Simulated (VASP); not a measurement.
Crystal: Zr3PdSe4.

```
Zr Pd Se
1.0
    -3.68187    3.68187    3.68187
     3.68187   -3.68187    3.68187
     3.68187    3.68187   -3.68187
Zr Pd Se
3 1 4
Direct
  0.00000 0.50000 0.50000
  0.50000 0.00000 0.50000
  0.50000 0.50000 0.00000
  0.00000 0.00000 0.00000
  0.34217 0.00000 0.00000
  0.00000 0.34217 0.00000
  0.00000 0.00000 0.34217
  0.65783 0.65783 0.65783
```

The cell was built by a generator and needn't be a form met in nature.

- Program: VASP 6.6.1
- Task: relaxation of cell and atoms
- Functional: PBE
- Potentials or basis: VASP PAW PBE potentials, release 64 (Zr_sv, Pd, Se)
- Cutoff: 520 eV
- k mesh: 3 × 3 × 3
- Occupations: gaussian, width 0.15 eV
- Spin: no spin polarisation

At the start: pressure -1.2 GPa; volume 24.96 Å³/atom.

Question: How do energy, volume and symmetry change on relaxing?

Answer: Over 10 steps the energy falls by 876.3 meV/atom and the volume is 18.96 Å³/atom (-24.0 %); space group I-43m (No. 217, to 0.05 Å).

Step by step:
```tsv
step	energy change (eV)	largest force (eV/Å)	pressure (GPa)	volume (Å³)
1	0.0000	6.3712	-1.22	199.65
2	-4.2659	1.0751	-12.28	194.21
3	-4.6385	0.3934	-13.57	192.70
4	-6.2065	0.8985	16.81	136.39
5	-6.8662	0.7583	1.33	152.68
6	-6.8664	0.7612	1.85	151.94
7	-6.9763	0.3127	1.57	150.70
8	-7.0007	0.0581	1.57	149.68
9	-6.9932	0.0346	-2.01	154.44
10	-7.0103	0.0172	0.00	151.70
```

Final structure:
```
Zr Pd Se
1.0
    -3.35980    3.35980    3.35980
     3.35980   -3.35980    3.35980
     3.35980    3.35980   -3.35980
Zr Pd Se
3 1 4
Direct
  0.00000 0.50000 0.50000
  0.50000 0.00000 0.50000
  0.50000 0.50000 0.00000
  0.00000 0.00000 0.00000
  0.44133 0.00000 0.00000
  0.00000 0.44133 0.00000
  0.00000 0.00000 0.44133
  0.55867 0.55867 0.55867
```

Caveat: the k mesh is coarse (spacing up to 0.40 Å⁻¹), so the values aren't converged; the volume moved by over 15 % at a fixed basis, so the end points are rough.

The PBE cell relaxation behind this (8 atoms in its input) took 3.6 min of wall time on one MPI rank of Intel Xeon Platinum 8488C (Sapphire Rapids). The command was `mpirun -np 1 vasp_std > vasp.out`. The host was shared, so the time is rough.
